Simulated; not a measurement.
Input and output of a single-point calculation on Bi2Se2S built on the tetradymite prototype (HSE06). The cell was relaxed beforehand with r2SCAN+rVV10.

input.yaml:
```yaml
crystal:
  lattice:
    - [2.0475684963, 1.1821642225, 9.6314873813]
    - [-2.0475684963, 1.1821642225, 9.6314873813]
    - [0.0, -2.364328445, 9.6314873813]
  atoms:
    - { symbol: Bi, position: [0.3963451383, 0.3963451383, 0.3963451383] }
    - { symbol: Bi, position: [0.6036548617, 0.6036548617, 0.6036548617] }
    - { symbol: Se, position: [0.2156541439, 0.2156541439, 0.2156541439] }
    - { symbol: Se, position: [0.7843458561, 0.7843458561, 0.7843458561] }
    - { symbol: S, position: [0.0, 0.0, 0.0] }
kpoints:
  mp_grid: { grid: [4, 4, 4] }
  band_path:
    path:
      - [0.0, 0.0, 0.0]
      - [0.5, 0.5, 0.5]
      - [0.8232900054, 0.1767099946, 0.5]
      - [0.5, -0.1767099946, 0.1767099946]
      - [0.5, 0.0, 0.0]
      - [0.3383549973, -0.3383549973, 0.0]
      - [0.6616450027, 0.0, 0.3383549973]
      - [0.5, 0.0, 0.5]
    npoints: 1
hamiltonian:
  xc: hse06
scf:
  occupations: { method: fixed }
  n_extra_bands: 5
output:
  forces: true
  stress: true
  eigenvalues: true
```

Wall time 120 s on 1 × NVIDIA H100 80GB HBM3 with 2 threads of AMD EPYC 7R13 Processor (Zen 3) (shared host), load about 2.4 per core; peak host memory 3.4 GiB.

The log, with set-up remarks and timings taken out:
```
Functional definition: HSE06
Crystal: 5 atoms, lattice volume = 139.882 Å³
Basis set: ecut = 420 eV, 2727 PW (Γ), FFT grids on a1−a3, a2−a3, a3
Bands: 39, of which v1, the nominal top of the filled ones, is band 34 counted from 1 (33 counted from 0)
Symmetry: 12 space group operations
Space group: R-3m (ITA 166)
k-points: 13 of 64
[warm-up without exact exchange]
SCF 1 stopped early in 5 iterations: F = -36635.237059 eV  dr2 = 7.34e-6
[exact exchange on]
Exchange kernel: α = 0.2500, screened, ω = 0.2079 Å⁻¹, Wigner–Seitz truncation, v(0) = 1037.6742 eV·Å³, q-mesh 4×4×4
preconditioner: auto → none  [insulator: Δε(μ)=0.782 eV  ℏωp=16.6 eV]
SCF 2 stopped early in 8 iterations: F = -36645.993761 eV  dr2 = 4.70e-6
hybrid outer 1: dexx = +1.873e-2 eV, tail = 1.26e-4 eV
SCF 3 converged in 6 iterations: F = -36645.993669 eV  dr2 = 2.88e-10
hybrid outer 2: dexx = +1.529e-6 eV, tail = 4.73e-8 eV, Δε = 1.73e-3 eV, ΔF = 5.64e-3 eV/Å
NSCF: frozen V_eff on 8 k-points
hybrid SCF converged: 2 outer / 14 inner (+5 warm-up)
Free energy (F): -36645.993669 eV
Fermi energy:    8.094678 eV
--- Forces (eV/Å), atoms counted from 1 ---
  atom   1  Bi      0.00000      0.00000      0.09928
  atom   2  Bi      0.00000      0.00000    -0.09928
  atom   3  Se      0.00000      0.00000      0.21484
  atom   4  Se      0.00000      0.00000    -0.21484
  atom   5  S       0.00000      0.00000      0.00000
--- Stress (GPa, compression-positive) ---
        0.157000       0.000000       0.000000
        0.000000       0.157000       0.000000
        0.000000       0.000000       0.012922
  P = ⅓ Tr σ = 0.1090 GPa (1.090 kbar)
```

bands.tsv, columns around the gap (it counts bands from 0):
```tsv
# k_distance	band_29	band_30	band_31	band_32	band_33	band_34	band_35	band_36	band_37
# fermi_ev = 8.094678
# [0, 0, 0] at k_distance = 0.000000
# [0.5, 0.5, 0.5] at k_distance = 0.326179
# [0.8232900054, 0.1767099946, 0.5] at k_distance = 1.318230
# [0.5, -0.1767099946, 0.1767099946] at k_distance = 1.542139
# [0.5, 0, 0] at k_distance = 2.084392
# [0.3383549973, -0.3383549973, 0] at k_distance = 2.614963
# [0.6616450027, 0, 0.3383549973] at k_distance = 2.834048
# [0.5, 0, 0.5] at k_distance = 3.330073
# levels_relative_to = fermi_ev
0.000	-1.845	-1.845	-1.445	-1.445	0.000	0.783	2.085	2.085	2.760
0.326	-1.673	-1.629	-1.629	-1.362	-0.491	1.124	2.297	2.297	2.693
1.318	-3.476	-2.902	-2.134	-1.217	-0.826	2.378	3.135	3.679	4.455
1.542	-3.476	-2.902	-2.134	-1.217	-0.826	2.378	3.135	3.679	4.455
2.084	-3.107	-3.094	-2.242	-1.594	-0.697	1.560	2.727	3.666	3.877
2.615	-3.212	-3.183	-2.073	-1.271	-0.842	2.401	3.357	3.449	4.711
2.834	-3.212	-3.183	-2.073	-1.271	-0.842	2.401	3.357	3.449	4.711
3.330	-2.768	-2.102	-1.990	-1.924	-1.150	2.015	2.744	3.251	3.668
```
In order the rows are Γ, T, H₂, H₀, L, S₀, S₂, F.

HSE06 gives a direct gap of 0.78 eV at Γ. Edges are sought over the mesh and the listed points. The mean stress, +0.1 GPa, is small, and the program warns that its thresholds are loose for a hybrid's stress. The largest force is 0.21 eV/Å.

Spin-unpolarised throughout. Whether this structure exists isn't addressed.

Spin-orbit coupling is left out; in compounds of Pb, Bi, Tl or Hg it can lower a gap by up to about 1 eV, split its edges or invert the bands.
